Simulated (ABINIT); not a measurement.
The system is CaF2.

```
Ca F
1.0
     3.58553    0.00000    0.00000
    -1.79277    3.10516    0.00000
     0.00000    0.00000    4.30609
Ca F
1 2
Direct
  0.00000 0.00000 0.00000
  0.33333 0.66667 0.77661
  0.66667 0.33333 0.22339
```

The cell was built by a generator and needn't be a form met in nature.

```yaml
Program: ABINIT 10.8.3 (patched build)
Task: relaxation of cell and atoms
Functional: LDA
Potentials_or_basis: JTH PAW PBE v2.0
Cutoff: 762 eV
k_mesh: 6 × 6 × 4
Occupations: fermi-dirac, width 0.05 eV
Spin: no spin polarisation
```

At the start: pressure -5.1 GPa; volume 15.98 Å³/atom.

Problem. How do energy, volume and symmetry change on relaxing?

Solution. Over 12 steps the energy falls by 19.5 meV/atom and the volume is 14.48 Å³/atom (-9.4 %); space group P-3m1 (No. 164, to 0.05 Å).

Step by step:
```tsv
step	energy change (eV)	largest force (eV/Å)	pressure (GPa)	volume (Å³)
1	0.0000	0.3881	-5.06	47.94
2	-0.0247	0.2887	-3.88	47.20
3	-0.0548	0.0506	0.34	44.94
4	-0.0553	0.0113	-0.12	45.08
5	-0.0555	0.0013	-0.18	45.03
6	-0.0568	0.0352	-0.35	44.55
7	-0.0580	0.0482	-0.38	43.76
8	-0.0583	0.0041	-0.26	43.57
9	-0.0584	0.0077	-0.07	43.43
10	-0.0584	0.0102	0.01	43.47
11	-0.0584	0.0042	-0.03	43.44
12	-0.0584	0.0027	-0.02	43.43
```

Final structure:
```
Ca F
1.0
     3.50588    0.00007    0.00010
    -1.75289    3.03622   -0.00010
     0.00012   -0.00007    4.08030
Ca F
1 2
Direct
  0.00000 0.00000 0.00000
  0.33329 0.66671 0.77089
  0.66671 0.33329 0.22911
```

Caveat: the PAW data sets were made with another functional, which shifts forces and pressure a little.

Run time: the LDA cell relaxation behind this (3 atoms in its input) needed 5.3 min (wall time) on one thread of AMD EPYC 9R45 (Zen 5). The command was `abinit run.abi > log 2>&1`. The host was shared, so the time is rough.
